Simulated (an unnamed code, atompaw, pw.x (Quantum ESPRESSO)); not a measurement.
**From atom to crystal: PAW (atompaw) potential for tungsten**

tungsten (W), PAW, made with atompaw 4.2.0.5 (LDA (PW92), scalar-relativistic). Core [Kr] 4d10 4f14, reference 5s2 5p6 5d5 6s1 6p0. Waves: 5s (bound): rc 1.30 bohr; 6s (bound): rc 2.36 bohr; 5p (bound): rc 1.75 bohr; 6p (bound, empty): rc 1.80 bohr; 5d (bound): rc 2.50 bohr; 5d channel at 1.7 Ry: rc 2.50 bohr. Local part: bessel scheme, radius 2.30 bohr. Core correction: smooth core density matched at 1.40 bohr. Augmentation charge: sinc compensation charge, radius 2.35 bohr; PAW radius 2.50 bohr; waves and projectors: custom rrkj vanderbiltortho.

Atomic tests: cutoffs needed: 30 Ry and 50 Ry (the cutoffs (Ry, on a coarse ladder) from which the occupation-weighted sum of valence levels, in a spherical-Bessel basis at the reference potential, stays within 10 and 1 mRy of its value at 400 Ry); ghost test: no extra level below or beside the all-electron valence levels (s, p, d, f tested) (spherical-Bessel basis up to 400 Ry, 20 bohr box); lowest eigenvalue of the overlap operator: 0.18 (p channel).

Crystal test: bcc W in pw.x 7.5, no spin, 15³ k-points, Fermi–Dirac smearing 0.01 Ry, cutoffs 60/600 Ry. The reference is all-electron LAPW (unnamed code) with the same functional, mesh and smearing; V0 and B0 come from Birch–Murnaghan fits to the pressures at five volumes. Errors are pseudo minus all-electron; Δ is the rms difference of the E(V) curves that follow from these fits, minima aligned, over ±6 % about the mean V0. Mesh and smearing are coarse, so the numbers serve the comparison and aren't converged zero-temperature values; the lattice is a test structure that the element need not adopt.

| V (Å³/atom) | P all-electron (GPa) | P pseudo (GPa) |
| --- | --- | --- |
| 14.659 | 18.54 | 21.16 |
| 15.044 | 8.50 | 10.73 |
| 15.430 | -0.34 | 1.57 |
| 15.816 | -8.12 | -6.51 |
| 16.201 | -14.96 | -13.57 |

All-electron: a0 = 3.136 Å (V0 = 15.41 Å³/atom), B0 = 332.7 GPa.

Pseudopotential: mean pressure error (GPa): +1.95; a0 (Å): 3.141; a0 error (%): +0.19; B0 error (%): +1.2; Δ (meV/atom): 6.5.

At the middle volume, how do free energy and pressure move when the wave cutoff is lowered (ecutrho held at 600 Ry)?

```tsv
cutoff (Ry)	shift of F (meV/atom)	shift of P (GPa)
27	+385.2	-12.77
36	+74.1	-2.74
48	+6.6	-0.09
```

The run at the middle volume (120 k-points, 15 iterations) took about 38 s on one core of a shared host (Intel(R) Xeon(R) Platinum 8488C, 96 threads, 372 GiB, load 67).
